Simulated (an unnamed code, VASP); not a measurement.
# Two plane-wave programs on TiTe2

File INCAR:

```
ALGO = Fast ; DIPOL = 0.5 0.5 0.403
EDIFF = 1E-6 ; ENCUT = 520
GGA = PE ; IDIPOL = 3
ISIF = 2 ; ISMEAR = 0
IVDW = 12 ; LASPH = True
LCHARG = False ; LDIPOL = True
LREAL = False ; LWAVE = False
NBANDS = 33 ; NELM = 80
PREC = Accurate ; SIGMA = 0.05
```

KPOINTS

```
k-points
0
Gamma
  9 9 1
```

File POSCAR:

```
TiTe2
1.0
    3.6870851376      0.0000000000      0.0000000000
   -1.8435425688      3.1931093951      0.0000000000
    0.0000000000      0.0000000000     24.6676248448
Ti Te
2 4
Direct
    0.0000000000      0.0000000000      0.2550673707
    0.6666666667      1.5000000000      0.5515617624
    0.3333333333      0.6666666667      0.3277093953
    0.3333333333      0.6666666667      0.1824253461
    0.3333333333      0.8333333333      0.6242037870
    0.3333333333      0.8333333333      0.4789197378
```

Input for the unnamed code:

```yaml
crystal:
  lattice:
    - [3.6870851376, 0.0, 0.0]
    - [-1.8435425688, 3.1931093951, 0.0]
    - [0.0, 0.0, 24.6676248448]
  atoms:
    - { symbol: Ti, position: [0.0, 0.0, 0.2550673707] }
    - { symbol: Te, position: [0.3333333333, 0.6666666667, 0.3277093953] }
    - { symbol: Te, position: [0.3333333333, 0.6666666667, 0.1824253461] }
    - { symbol: Ti, position: [0.6666666667, 1.5, 0.5515617624] }
    - { symbol: Te, position: [0.3333333333, 0.8333333333, 0.624203787] }
    - { symbol: Te, position: [0.3333333333, 0.8333333333, 0.4789197378] }
basis:
  ecutwfc: 420
kpoints:
  mp_grid: { grid: [9, 9, 1] }
hamiltonian:
  xc: pbe
  dispersion: d3bj
scf:
  occupations: { method: gaussian, width: 0.05 }
output:
  forces: true
  eigenvalues: true
efield:
  axis: 3
  dipole_correction: true
  ramp_width: 0.04
```

Alike in both runs: task single point; functional PBE; dispersion D3(BJ); k mesh 9 × 9 × 1; occupations gaussian, width 0.05 eV; no spin polarisation.

|  | VASP | unnamed code |
| --- | --- | --- |
| version | VASP 6.6.1 | unnamed code |
| potentials or method | VASP PAW PBE potentials, release 64 (Ti_sv, Te) | scalar-relativistic, plane waves, PAW |
| plane-wave cutoff (eV) | 520 | 420 |
| valence electrons in the cell | 48 | 88 |

```csv
,VASP,unnamed code,unnamed code less VASP
gap on the k mesh at the Fermi level (eV),0.02,0.02,+0.001
least direct gap on the mesh (eV),0.34,0.34,+0.001
rms of the force components (eV/Å),0.049,0.050,+0.0002
```

The two sets of potentials don't hold the same shells in valence.

Caveats: spin-orbit coupling is left out, which moves the levels of the heavy elements.

Time and hardware:

|  | unnamed code | VASP |
| --- | --- | --- |
| wall time | 45 s | not given |
| run on | 1 thread | 1 core |
| processor | Intel Xeon 6975P-C (Granite Rapids) | Intel Xeon 6975P-C (Granite Rapids) |
| launch command | `dft run input.yaml --threads 1 --pin off --max-ram 3072MiB --backend cpu --events-out ev --progress --plain --runs-dir out` | `mpirun -np 1 vasp_std > vasp.out` |

Each time is that of a single run on a shared host, so it is rough. A run may also have computed things that aren't shown. The unnamed code was a development build.
